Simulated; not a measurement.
The elements of this relaxed trial crystal are hidden behind letters.

```
lattice vectors (Å)
   3.8716    0.0000    0.0000
   0.0000    3.8716    0.0000
   0.0000    0.0000   22.3902
fractional positions
X 0.0000 0.5000 0.8328
X 0.5000 0.0000 0.6998
X 0.0000 0.5000 0.3002
X 0.5000 0.0000 0.4334
X 0.0000 0.5000 0.5666
X 0.5000 0.0000 0.1672
Z 0.0000 0.5000 0.0499
Z 0.5000 0.0000 0.9501
Q 0.0000 0.0000 0.0000
Q 0.5000 0.5000 0.9002
Q 0.5000 0.5000 0.0998
Q 0.0000 0.0000 0.7665
Q 0.5000 0.5000 0.6333
Q 0.5000 0.5000 0.3667
Q 0.0000 0.0000 0.5000
Q 0.0000 0.0000 0.2335
```

Theory: DFT PBE, scalar-relativistic, plane waves, PAW. The final run on the 16-atom cell used 420 eV, a Γ-centred 10×10×2 mesh, 0.01 eV smearing and no spin polarisation.

* Space group: P-4m2 (No. 115)
* Conventional cell: a = 3.872 Å, c = 22.390 Å
* Volume per atom: 20.98 Å³
* Density: 5.14 g/cm³
* Energy over the elements: −0.142 eV/atom
* Gap on the 10×10×2 mesh of the 16-atom cell: 0.16 eV

Energies are uncorrected and count from the elements' standard states at the same level.

Question: X is a p-block element of period 4, Z is a p-block element of period 2 and Q is a p-block element of period 4. Which elements are they?

Answer: X = Ga, Z = B, Q = As, so the formula is Ga3BAs4. Density times volume gives a mean mass of 5.14 × 20.98/1.6605 = 64.9 u per atom, and this set has 65.0 u. Ga on its first site is surrounded by 4 As at 2.44–2.45 Å; B has 4 As at 2.23–2.24 Å; As on a site of symmetry -4m2 is surrounded by 4 B at 2.24 Å; 6 more sites not described. Other sets within the hints have nearly the same mass, so mass alone doesn't settle it; this one was computed.

Kohn–Sham gaps at this level usually fall short of measured ones. A structure relaxed within its symmetry needn't be a true minimum. Another cell of the same search, in Pmn2_1, lies 58 meV/atom lower, so this cell isn't the stable form at this level. Small gaps are read on the mesh alone, and bands can cross between its points.

Time and hardware: 3 of the runs behind this (PBE cell relaxation; inputs of 16 atoms) took 69 s to 13 min of wall time each, on one thread of Intel Xeon 6975P-C (Granite Rapids). Launch command: `dft run input.yaml --threads 1 --pin off --max-ram 2560MiB --backend cpu --events-out ev --progress --plain --runs-dir out`. The hosts were shared, so the times are rough. The program was a development build.
